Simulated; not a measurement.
Below is a relaxed structure of ScAl2N3. The cell was found from a structure generator's guess, not taken from experiment.

Method: DFT PBE, scalar-relativistic, plane waves, PAW. Cutoff 420 eV, Γ-centred mesh, Gaussian smearing, no spin polarisation.

```xyz
6
Lattice="3.2157 0.0000 0.0000 -1.6078 2.7849 0.0000 0.0000 0.0000 8.0023" Properties=species:S:1:pos:R:3 pbc="T T T"
Sc    0.0000    1.8566    5.3378
Al    0.0000    0.0000    0.0648
Al    1.6078    0.9283    2.5799
N     1.6078    0.9283    0.6673
N     0.0000    1.8566    3.1914
N     0.0000    0.0000    6.1638
```

Formation energies are uncorrected and refer to the elements' standard structures at the same level (N₂ as a molecule).

**Question.** What space group does it have?

**Answer.** P3m1 (No. 156), with Sc and Al ordered on zinc blende sites. Conventional cell: a = 3.216 Å, c = 8.002 Å. Around Sc lie 4 N at 2.03–2.15 Å; Al on its first site has 4 N at 1.90–1.95 Å; around Al on its second site lie 4 N at 1.91–1.95 Å; around N on its first site lie 4 Al at 1.91–1.95 Å; 2 more sites not described.

**Question.** How far does it lie from the elements in energy?

**Answer.** −1.341 eV/atom.

**Question.** Is it a metal?

**Answer.** No, the gap on the 12×12×4 mesh is 2.94 eV.

The last run used a 12×12×4 mesh (in the run's order of axes) for its 6-atom cell and Gaussian smearing of 0.02 eV. Kohn–Sham gaps at this level usually fall short of measured ones. Symmetry constrained the relaxation, so the result can be a saddle point. Another cell of ScAl2N3 relaxed alike, in Cmc2_1, lies 96 meV/atom lower, so this cell isn't the stable form at this level.

Wall-clock times, where recorded: PBE single point (6 atoms), 1.2 s; PBE cell relaxation (3 runs, 6 to 12 atoms), 9.3 to 60 s each. They ran on one thread of Intel Xeon 6975P-C (Granite Rapids). Launch command: `dft run input.yaml --threads 1 --pin off --max-ram 2560MiB --backend cpu --events-out ev --progress --plain --runs-dir out`. Each time covers all that its run computed. The hosts were shared, and the program was a development build.
